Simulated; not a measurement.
Theory: DFT PBE, scalar-relativistic, plane waves, PAW. All cells share a 420 eV cutoff and Γ-centred k meshes spaced about 0.3 Å⁻¹ or finer (0.25 for metals, 2π included). No spin polarisation.

A search over trial structures of RbAg₄ gave this relaxed cell.

```
CELL_PARAMETERS angstrom
5.61757 0.00000 0.00000
-2.80878 4.86496 0.00000
0.00000 0.00000 6.48769
ATOMIC_POSITIONS crystal
Rb 0.00000 0.00000 0.50000
Ag 0.50000 0.00000 0.00000
Ag 0.00000 0.50000 0.00000
Ag 0.50000 0.50000 0.00000
Ag 0.00000 0.00000 0.00000
```

Wave vectors count in units of this cell's reciprocal vectors.

Problem. Does it survive phonon and random-displacement tests?

Solution. No. The phonons on a 2×2×1 q mesh of the computed 5-atom cell go imaginary, to 22i cm⁻¹ at q = (0.00, 0.00, 0.00). (Phonon run: 6×6×6 k mesh, Gaussian smearing of 0.10 eV.) With atoms moved at random and symmetry off, it falls by 9 meV/atom into Cm (No. 8). Conventional cell: a = 9.693 Å, b = 5.597 Å, c = 7.055 Å, β = 119.2°. Rb has 4 Ag at 3.39–3.64 Å and 9 Ag at 4.03–4.38 Å; Ag on a site of symmetry 1 has 6 Ag at 2.79–2.84 Å, 1 Rb at 3.64 Å and 2 Rb at 4.03–4.08 Å; Ag on a site of symmetry m is surrounded by 6 Ag at 2.83–2.84 Å, 1 Rb at 3.39 Å and 3 Rb at 4.20–4.38 Å; around Ag on a second site of symmetry m lie 6 Ag at 2.79–2.84 Å, 1 Rb at 3.57 Å and 2 Rb at 4.03 Å.

```cif
data_structure
_symmetry_space_group_name_H-M 'Cm'
_symmetry_Int_Tables_number 8
_cell_length_a 9.6929
_cell_length_b 5.5968
_cell_length_c 7.0550
_cell_angle_alpha 90.000
_cell_angle_beta 119.218
_cell_angle_gamma 90.000
_cell_volume 334.04
loop_
_atom_site_label
_atom_site_type_symbol
_atom_site_symmetry_multiplicity
_atom_site_Wyckoff_symbol
_atom_site_fract_x
_atom_site_fract_y
_atom_site_fract_z
_atom_site_occupancy
Rb1 Rb 2 a 0.86368 0.50000 0.50514 1
Ag1 Ag 4 b 0.77864 0.75026 0.98235 1
Ag2 Ag 2 a 0.55415 0.00000 0.05497 1
Ag3 Ag 2 a 0.52557 0.50000 0.97529 1
```

Phonons of metals hang on the k mesh and the smearing.

Wall times, where recorded: PBE cell relaxation (2 runs, 5 atoms), 77 s to 2.1 min each on 1 to 4 threads; PBE phonon run, 6.6 min on 3 threads. They ran on Intel Xeon Platinum 8259CL (Skylake/Cascade Lake). Launch command of the longest: `dft run input.yaml --threads 3 --pin off --max-ram 7680MiB --backend cpu --events-out ev --progress --plain --runs-dir out`. This isn't a like-for-like benchmark. The hosts were shared with other jobs. The program was a development build.
